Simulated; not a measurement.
Level of theory: DFT PBE, scalar-relativistic, plane waves, PAW. All cells share a 420 eV cutoff and Γ-centred k meshes spaced at most about 0.3 Å⁻¹ (2π included). No spin polarisation in the final relaxations.

These are static total energies at zero pressure. All come from trial cells, and lower structures may exist.

**Question.** These unrelaxed guesses for CaS are each relaxed within their symmetry. Order them by the energy at which they end, lowest first.
A.

Space group I-4m2 (No. 119). a = 5.424 Å, b = 5.424 Å, c = 2.961 Å, α = 90.00°, β = 90.00°, γ = 90.00°
```tsv
atom	site	symmetry	x	y	z
Ca	2c	-4m2	0.0000	0.5000	0.2500
S	2a	-4m2	0.0000	0.0000	0.0000
```

B.

Space group P-6m2 (No. 187). a = 3.802 Å, b = 3.802 Å, c = 3.670 Å, α = 90.00°, β = 90.00°, γ = 120.00°
| atom | site | symmetry | x | y | z |
| --- | --- | --- | --- | --- | --- |
| Ca | 1e | -6m2 | 0.6667 | 0.3333 | 0.0000 |
| S | 1d | -6m2 | 0.3333 | 0.6667 | 0.5000 |

**Answer.** B (ends in P-6m2, tungsten carbide type, 0 meV/atom), A (ends in I-4m2, 60 meV/atom).

With atoms moved at random, P-6m2 came back. Other cells relaxed within their symmetry can be saddle points. The part of the Crystallography Open Database at hand lists CaS in space group No. 225, which no cell shown has. Some structure types and database cells were kept out of the candidates from the start, so a known form may be missing.

Of two of the runs behind this (PBE cell relaxation; inputs of 2 atoms), the shorter took 5.7 s of wall time and the longer 22 s, on one thread of Intel Xeon Platinum 8488C (Sapphire Rapids). Launch command: `dft run input.yaml --threads 1 --pin off --max-ram 2560MiB --backend cpu --events-out ev --progress --plain --runs-dir out`. The hosts were shared, so the times are rough. The program was a development build.
